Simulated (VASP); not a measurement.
# Be (P3_121) in VASP: further runs, part 2 of 2

VASP 6.6.1.

### Step 4. Relaxation of cell and atoms, PBE

This run uses another cell than the first one: it holds 1 atom, not 3.

File INCAR:

```
SYSTEM = Be
ALGO = Normal
EDIFF = 1E-6
EDIFFG = -0.01
ENCUT = 600
GGA = PE
IBRION = 2
ISIF = 3
ISMEAR = 0
LASPH = .TRUE.
LCHARG = .FALSE.
LREAL = .FALSE.
LWAVE = .FALSE.
NELM = 100
NSW = 100
PREC = Accurate
SIGMA = 0.1
```

File KPOINTS:

```
k-points
0
G
  30 30 30
  0 0 0
```

File POSCAR:

```
Be
1.0
   -1.2493997093      1.2493997093      1.2493997093
    1.2493997093     -1.2493997093      1.2493997093
    1.2493997093      1.2493997093     -1.2493997093
Be
1
Direct
    0.0000000000      0.0000000000      0.0000000000
```

Potentials or basis: VASP PAW PBE potentials, release 64 (Be).

Launch:

```bash
$ cat potpaw_PBE.64/Be/POTCAR > POTCAR
$ mpirun -np 1 vasp_std > vasp.out
```

OUTCAR:

```text
SYSTEM = Be
   EDIFF = 1E-6
   EDIFFG = -0.01
   ENCUT = 600
   GGA = PE
   IBRION = 2
   ISIF = 3
   ISMEAR = 0
   LASPH = .TRUE.
   LREAL = .FALSE.
   NELM = 100
   NSW = 100
   PREC = Accurate

 ion  position               nearest neighbor table
   1  0.000  0.000  0.000-

  LATTYP: Found a body centered cubic cell.
 ALAT       =     2.4987994186

  Lattice vectors:

 A1 = (  -1.2493997093,   1.2493997093,   1.2493997093)
 A2 = (   1.2493997093,  -1.2493997093,   1.2493997093)
 A3 = (   1.2493997093,   1.2493997093,  -1.2493997093)

Analysis of symmetry for initial positions (statically):
=====================================================================
 Subroutine PRICEL returns:
 Original cell was already a primitive cell.

 Routine SETGRP: Setting up the symmetry group for a
 body centered cubic supercell.

 Subroutine GETGRP returns: Found 48 space group operations
 (whereof 48 operations were pure point group operations)
 out of a pool of 48 trial point group operations.

The static configuration has the point symmetry O_h .

Analysis of symmetry for dynamics (positions and initial velocities):
=====================================================================
 Subroutine PRICEL returns:
 Original cell was already a primitive cell.

 Routine SETGRP: Setting up the symmetry group for a
 body centered cubic supercell.

 Subroutine GETGRP returns: Found 48 space group operations
 (whereof 48 operations were pure point group operations)
 out of a pool of 48 trial point group operations.

The dynamic configuration has the point symmetry O_h .

 Subroutine INISYM returns: Found 48 space group operations
 (whereof 48 operations are pure point group operations),
 and found     1 'primitive' translations
[... 164 lines left out ...]

 POSITION                                       TOTAL-FORCE (eV/Angst)
 -----------------------------------------------------------------------------------
      0.00000      0.00000      0.00000        -0.000000     -0.000000      0.000000
 -----------------------------------------------------------------------------------
    total drift:                                0.000000      0.000000      0.000000

  FREE ENERGIE OF THE ION-ELECTRON SYSTEM (eV)
  ---------------------------------------------------
  free  energy   TOTEN  =        -3.6674073200 eV

  energy  without entropy=       -3.6669583096  energy(sigma->0) =       -3.66718281

--------------------------------------- Ionic step        2  -------------------------------------------

 number of electron       2.0000000 magnetization

 Free energy of the ion-electron system (eV)
  ---------------------------------------------------
  ext. energy  EPLUGINS =         0.00000000
  ---------------------------------------------------
  free energy    TOTEN  =        -3.66743336 eV

  energy without entropy =       -3.66698180  energy(sigma->0) =       -3.66720758

 E-fermi :   8.0212     XC(G=0): -10.6477

 val. band max:        7.9874541652   @ k =  -0.4000  -0.4000   0.1333
 cond. band min:       8.0331624631   @ k =   0.2667   0.2667   0.1667
 fundamental gap:      0.0457082979
 Fermi energy:         8.0212401619

 k-point     1 :       0.0000    0.0000    0.0000
  band No.  band energies     occupation
      1      -4.2976      2.00000
      2      27.4178      0.00000
      3      27.4178      0.00000
      4      27.4178      0.00000
      5      38.7995      0.00000
[... 177 lines left out ...]
 k-point    24 :       0.2667    0.0333    0.0000
  band No.  band energies     occupation
      1      -1.4526      2.00000
      2      16.3765      0.00000
      3      22.0863      0.00000
      4      24.6221      0.00000
      5      31.0346      0.00000

 [... further k-points ...]

------------------------ aborting loop because EDIFF is reached ----------------------------------------

  FORCE on cell =-STRESS in cart. coord.  units (eV):
  Direction    XX          YY          ZZ          XY          YZ          ZX
  --------------------------------------------------------------------------------------
  -------------------------------------------------------------------------------------
  Total        0.0020302      0.0020302      0.0020302      0.0000000     -0.0000000     -0.0000000
  in kB        0.4158640      0.4158640      0.4158640      0.0000000     -0.0000000     -0.0000000
  external PRESSURE =       0.4158640 kB  Pullay stress =       0.0000000 kB

 VOLUME and BASIS-vectors are now :
 -----------------------------------------------------------------------------
  energy-cutoff  :      600.00
  volume of cell :        7.82
      direct lattice vectors                 reciprocal lattice vectors
    -1.250489726  1.250489726  1.250489726     0.000000000  0.399843349  0.399843349
     1.250489726 -1.250489726  1.250489726     0.399843349  0.000000000  0.399843349
     1.250489726  1.250489726 -1.250489726     0.399843349  0.399843349  0.000000000

 POSITION                                       TOTAL-FORCE (eV/Angst)
 -----------------------------------------------------------------------------------
      1.25049      1.25049     -1.25049        -0.000000     -0.000000      0.000000
 -----------------------------------------------------------------------------------
    total drift:                               -0.000000     -0.000000      0.000000

  FREE ENERGIE OF THE ION-ELECTRON SYSTEM (eV)
  ---------------------------------------------------
  free  energy   TOTEN  =        -3.6674333569 eV

  energy  without entropy=       -3.6669818020  energy(sigma->0) =       -3.66720758

 reached required accuracy - stopping structural energy minimisation
```

OSZICAR:

```text
N       E                     dE             d eps       ncg     rms          rms(c)
DAV:   1    -0.157085375280E+01   -0.15709E+01   -0.12169E+03  7795   0.368E+02
DAV:   2    -0.368705264677E+01   -0.21162E+01   -0.19069E+01 10010   0.420E+01
DAV:   3    -0.369798353128E+01   -0.10931E-01   -0.10927E-01  9410   0.246E+00
DAV:   4    -0.369798938769E+01   -0.58564E-05   -0.58555E-05 11225   0.512E-02
DAV:   5    -0.369798938760E+01    0.87802E-10   -0.44784E-09  9355   0.296E-04    0.788E-01
DAV:   6    -0.367601775451E+01    0.21972E-01   -0.24989E-03  9120   0.704E-01    0.486E-01
DAV:   7    -0.366743016503E+01    0.85876E-02   -0.24562E-03  8505   0.735E-01    0.182E-02
DAV:   8    -0.366740709287E+01    0.23072E-04   -0.71691E-06  9270   0.338E-02    0.690E-03
DAV:   9    -0.366740731995E+01   -0.22708E-06   -0.98483E-07 10115   0.101E-02
   1 F= -.36674073E+01 E0= -.36671828E+01  d E =-.366741E+01
       N       E                     dE             d eps       ncg     rms          rms(c)
DAV:   1    -0.366743398680E+01   -0.26894E-04   -0.87404E-05  8115   0.107E-01    0.389E-03
DAV:   2    -0.366743335689E+01    0.62992E-06   -0.77207E-08  9410   0.366E-03
   2 F= -.36674334E+01 E0= -.36672076E+01  d E =-.260369E-04
```

CONTCAR:

```text
Be
   1.00000000000000
    -1.2504897259927079    1.2504897259927079    1.2504897259927079
     1.2504897259927079   -1.2504897259927079    1.2504897259927079
     1.2504897259927079    1.2504897259927079   -1.2504897259927079
  Be
     1
Direct
     0.0000000000000000    0.0000000000000000    1.0000000000000000

  0.00000000E+00  0.00000000E+00  0.00000000E+00
```

Wall time 21 s (1 thread of AMD EPYC 7R13 (Zen 3), shared host); peak memory 0.11 GiB.

What came out:

```
Free energy                            : -3.6674 eV
Relaxed volume                         : 7.82 Å³/atom
Relaxed cell                           : a = 2.166 Å, b = 2.166 Å, c = 2.166 Å, α = 109.47°, β = 109.47°, γ = 109.47°
Space group after relaxing (to 0.05 Å) : Im-3m (No. 229)
Energy gained by relaxing              : 0.0 meV/atom
Ionic steps                            : 2
Pressure after relaxing                : 0.0 GPa
Band gap on the k mesh                 : none (metal or under the smearing width)
```

Final structure:
```xyz
1
Lattice="-1.2505 1.2505 1.2505 1.2505 -1.2505 1.2505 1.2505 1.2505 -1.2505" Properties=species:S:1:pos:R:3 pbc="T T T"
Be    1.2505    1.2505   -1.2505
```

### Step 5. Summary

```tsv
task	cell	k mesh	cutoff (eV)	gap on the mesh (eV)	pressure (GPa)
single point	P3_121, 8.1 Å³/atom	9 × 9 × 6	520	none	55.6
single point	Im-3m, 7.81 Å³/atom	30 × 30 × 30	520	none	0.2
relaxation of cell and atoms	relaxed	30 × 30 × 30	600	none	0.0
```

Alike in all rows: level PBE; potentials or basis VASP PAW PBE potentials, release 64 (Be); no spin polarisation; smearing gaussian 0.1 eV.

Caveats: the pressure on the cell as given is tens of GPa (some runs); forces of over 1 eV/Å show positions far from the minimum, so gaps and moduli don't describe the material at rest (some runs).

Total energies depend on the potentials used, so only differences within one code and one set of settings carry meaning.
